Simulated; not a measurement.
**CaCu₄Bi: competing structures**

All numbers below come from an electronic-structure code, DFT PBE, scalar-relativistic, plane waves, PAW. Settings: cutoff 420 eV, Γ-centred meshes spaced at most about 0.3 Å⁻¹, and about 0.25 Å⁻¹ or finer for metals (2π included), Gaussian smearing. No spin polarisation.

Formation energies are uncorrected and refer to the elements' standard structures at the same level.

These are static total energies at zero pressure. The comparison covers the computed candidates alone. These runs have no spin–orbit coupling, which can matter for Bi.

Invented guesses were relaxed alike, and ends that match in structure were merged. ΔE counts from the first row. Coordination counts all near atoms (those within 1.25 times the shortest distance at each site; a plus sign parts nearer from farther groups; a slash parts the counts of unlike sites). The ends were matched against large subsets of the Crystallography Open Database and the Materials Project, so a missing match doesn't prove that a structure is unreported.

```csv
#,reached from,type and space group,atoms,Å³/atom,coordination,ΔE (meV/atom),gap on mesh (eV),in databases
1,ScNi4Au type (F-43m),F-43m (No. 216),6,17.2,"Ca 16, Cu 6+6, Bi 16",0,0.00,no match
2,HoCo4Ni type (P-6m2),P-6m2 (No. 187),6,18.7,"Ca 18, Cu 6+2/6+6, Bi 6+6",86,0.00,no match
3,random cell,I4/mmm (No. 139),6,26.3,"Ca 6, Cu 1+1, Bi 2",1265,0.00,no match
```

The lowest: Space group F-43m (No. 216), cubic, a = 7.448 Å. Around Ca lie 12 Cu at 3.09 Å and 4 Bi at 3.22 Å; Cu is surrounded by 6 Cu at 2.61–2.65 Å, 3 Ca at 3.09 Å and 3 Bi at 3.09 Å; Bi is surrounded by 12 Cu at 3.09 Å and 4 Ca at 3.22 Å. Its energy over the elements is −0.12 eV/atom. A negative formation energy is needed for stability but isn't enough: competing phases decide. An observed structure of this formula, if there is one, may be missing.

Space group F-43m (No. 216). a = 7.448 Å, b = 7.448 Å, c = 7.448 Å, α = 90.00°, β = 90.00°, γ = 90.00°
```csv
atom,site,symmetry,x,y,z
Ca,4d,-43m,0.2500,0.2500,0.7500
Cu,16e,.3m,0.1241,0.1241,0.1241
Bi,4b,-43m,0.5000,0.0000,0.0000
```

The second: Space group P-6m2 (No. 187), hexagonal, a = 5.530 Å, c = 4.232 Å. Around Ca lie 3 Cu at 3.19 Å, 3 Bi at 3.19 Å and 12 Cu at 3.49 Å; Cu on a site of symmetry -6m2 is surrounded by 6 Cu at 2.56 Å, 3 Bi at 3.19 Å and 3 Ca at 3.19 Å; around Cu on a site of symmetry mm2 lie 4 Cu at 2.50–2.56 Å, 2 Bi at 2.75 Å, 2 Cu at 3.03 Å and 4 Ca at 3.49 Å; Bi has 6 Cu at 2.75 Å, 3 Cu at 3.19 Å and 3 Ca at 3.19 Å. Counting all near atoms, the first has Ca 16, Cu 6+6, Bi 16 and the second has Ca 18, Cu 6+2/6+6, Bi 6+6. Cells relaxed within their symmetry can be saddle points.

```
Ca Cu Bi
1.0
     5.52967    0.00000    0.00000
    -2.76483    4.78883    0.00000
     0.00000    0.00000    4.23233
Ca Cu Bi
1 4 1
Direct
  0.00000 0.00000 0.00000
  0.66667 0.33333 0.00000
  0.96774 0.48387 0.50000
  0.51613 0.48387 0.50000
  0.51613 0.03226 0.50000
  0.33333 0.66667 0.00000
```

Some types were kept out of the candidates beforehand, so the set may lack a known form.
